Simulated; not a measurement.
The elements of this relaxed trial crystal are hidden behind letters.

```
lattice vectors (Å)
   3.8400    0.0000    0.0000
   0.0000    3.9160    0.0000
   0.0000    0.0000   13.4327
fractional positions
X 0.0000 0.5000 0.8454
X 0.0000 0.5000 0.1546
X 0.0000 0.0000 0.6428
X 0.0000 0.0000 0.3572
Z 0.0000 0.0000 0.0000
Q 0.0000 0.5000 0.0000
Q 0.0000 0.0000 0.8044
Q 0.5000 0.5000 0.8386
Q 0.0000 0.0000 0.1956
Q 0.5000 0.5000 0.1614
Q 0.0000 0.5000 0.6821
Q 0.0000 0.5000 0.3179
Q 0.0000 0.0000 0.5000
Q 0.5000 0.0000 0.6446
Q 0.5000 0.0000 0.3554
Q 0.5000 0.0000 0.0000
```

Theory: DFT PBE, scalar-relativistic, plane waves, PAW. Settings of the last relaxation (16-atom cell): 420 eV, 8×8×4 k points, Gaussian smearing of 0.10 eV, collinear spin.

```
Space group                               : Pmmm (No. 47)
Conventional cell                         : a = 3.840 Å, b = 3.916 Å, c = 13.433 Å
Volume per atom                           : 12.62 Å³
Density                                   : 7.88 g/cm³
Energy over the elements                  : −2.37 eV/atom
Gap on the 8×8×4 mesh of the 16-atom cell : 0 eV (a metal)
Net moment per atom                       : 0.08 μB
```

Energies are uncorrected and count from the elements' standard states at the same level.

Question: X is a d-block element of period 6, Z is a d-block element of period 4 and Q is a p-block element of period 2. Which elements are they?

Answer: X = Ta, Z = Ni, Q = O, so the formula is Ta4NiO11. Density times volume gives a mean mass of 7.88 × 12.62/1.6605 = 59.9 u per atom, and this set has 59.9 u. Ta on its first site has 5 O at 1.92–2.08 Å, 1 O at 2.19 Å and 2 Ni at 2.85 Å; Ni has 4 O at 1.92–1.96 Å, 2 O at 2.63 Å and 4 Ta at 2.85 Å; O on a site of symmetry mmm has 2 Ni at 1.96 Å and 2 Ta at 2.08 Å; 7 more sites not described. Other sets within the hints have nearly the same mass, so mass alone doesn't settle it; this one was computed.

These runs have no spin–orbit coupling, which can matter for Ta. In such compounds of Ni a zero gap at this level may well be an artefact, since no Hubbard U is applied. The magnetic state reached may not be the lowest. Symmetry constrained the relaxation, so the result can be a saddle point. Another cell of the same search, in Cmmm, lies 159 meV/atom lower, so this cell isn't the stable form at this level.

Wall-clock times with 16 atoms in the input, where recorded: PBE single point, 16 s; PBE cell relaxation (2 runs), 1.7 to 2.6 min each. They ran on 5 threads of Intel Xeon 6975P-C (Granite Rapids). Launch command: `dft run input.yaml --threads 5 --pin off --max-ram 17920MiB --backend cpu --events-out ev --progress --plain --runs-dir out`. The times give a sense of scale, and aren't a controlled comparison. The hosts were shared, and the program was a development build.
